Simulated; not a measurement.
SnS at a changed volume: S-33 NMR of the central transition

Cell: a structure deposited in the COD, relaxed with PBE at fixed cell and then changed (volume scaled by 1.04, ions relaxed).

Space group Pnma (No. 62); a = 11.4690, b = 4.1033, c = 4.2978 Å.

| site | Wyckoff | site symmetry | x | y | z |
| --- | --- | --- | --- | --- | --- |
| Sn | 4c | .m. | 0.1229 | 0.2500 | 0.1166 |
| S | 4c | .m. | 0.8505 | 0.2500 | 0.4757 |

One atom of each set is listed.

Computed with an electronic-structure code: DFT, PBE, plane waves and PAW, scalar-relativistic, 420 eV cutoff, Γ-centred 4×11×10 k-points, Fermi–Dirac smearing 0.02 eV.

S-33 has I = 3/2 and Q = -69.40 mb (Pyykkö 2018); at 18.8 T its Larmor frequency is ν₀ = 61.5 MHz. Only the quadrupole interaction is simulated: positions count from each site's isotropic chemical shift, and J coupling is left out, as are shift anisotropy and dipolar coupling, which fast spinning averages.

Simulated pattern of one S site (fast magic-angle spinning, Gaussian broadening 1 kHz):

```csv
offset (kHz),height
-30.88,0
-29.63,4
-28.37,7
-27.11,7
-25.85,7
-24.60,7
-23.34,8
-22.08,8
-20.82,9
-19.57,32
-18.31,85
-17.05,77
-15.79,57
-14.54,51
-13.28,49
-12.02,48
-10.76,49
-9.51,52
-8.25,57
-6.99,68
-5.73,100
-4.48,98
-3.22,29
-1.96,0
```

Q: Which |C_Q| and η does the pattern imply?

A: The pattern spans 26.4 kHz before broadening and its centre of gravity is at -11.9 kHz, which fixes P_Q; the places of the horns and steps fix η. That gives P_Q = 5.42 MHz, |C_Q| = 5.41 MHz and η = 0.10. The sign of C_Q can't be read from the pattern.

At S V_zz stands upright on the plane through its three neighbours (within 10°).

Without spin–orbit coupling (the program notes it for Sn) the gradients can shift by some per cent, and by up to a factor of two, as the program warns.

Cost: the run behind this (8 atoms in its input) took 3.8 min of wall time on one thread of Intel Xeon Platinum 8488C (Sapphire Rapids), with a peak memory of 1.1 GiB. Command: `dft run input.yaml --threads 1 --pin off --max-ram 3072MiB --backend cpu --events-out ev --progress --plain --runs-dir out`. The host was shared, so the time is rough. The program was a development build.
